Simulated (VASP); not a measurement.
# Fe: Mössbauer parameters, by potentials

Fe, Im-3m (no. 229), 1 atom in the cell.

| Potentials | Quadrupole splitting of Fe (mm/s) | Contact field of Fe (T) | Time (s) |
|---|---|---|---|
| Fe | 0.000 | -30.1 | 63 |
| Fe_GW | 0.000 | -28.5 | 62 |
| Fe_sv_GW | 0.000 | -43.0 | 74 |
| Fe_sv | 0.000 | -43.5 | 63 |

Limits: rows 1, 2: these potentials hold the 3s shell of Fe in the core; contact fields depend strongly on where it sits; rows 3, 4: these potentials hold the 3s shell of Fe in the valence; contact fields depend strongly on where it sits.

## Input of the first row

INCAR:
```
ALGO = Normal ; EDIFF = 1E-7
ENCUT = 550 ; GGA = PE
ISMEAR = 1 ; ISPIN = 2
KPAR = 2 ; LASPH = T
LCHARG = F ; LEFG = T
LHYPERFINE = T ; LMAXMIX = 4
LORBIT = 11 ; LREAL = F
LWAVE = F ; MAGMOM = 3
NELM = 120 ; NGYROMAG = 1.3789
PREC = Accurate ; QUAD_EFG = 160
SIGMA = 0.1
```

KPOINTS:
```
k-points
0
Gamma
  21 21 21
```

POSCAR:
```
Fe
1.0
   -1.4430000000      1.4430000000      1.4430000000
    1.4430000000     -1.4430000000      1.4430000000
    1.4430000000      1.4430000000     -1.4430000000
Fe
1
Direct
    0.0000000000      0.0000000000      0.0000000000
```

Commands:
```
cat potpaw_PBE.64/Fe/POTCAR > POTCAR
mpirun -np 2 vasp_std > vasp.out
```

Changes of the last row against the first:
```
- cat potpaw_PBE.64/Fe/POTCAR > POTCAR
+ cat potpaw_PBE.64/Fe_sv/POTCAR > POTCAR
```

VASP 6.6.1 took 63 s on 2 cores (AMD EPYC 7R13 (Zen 3)), a shared host.
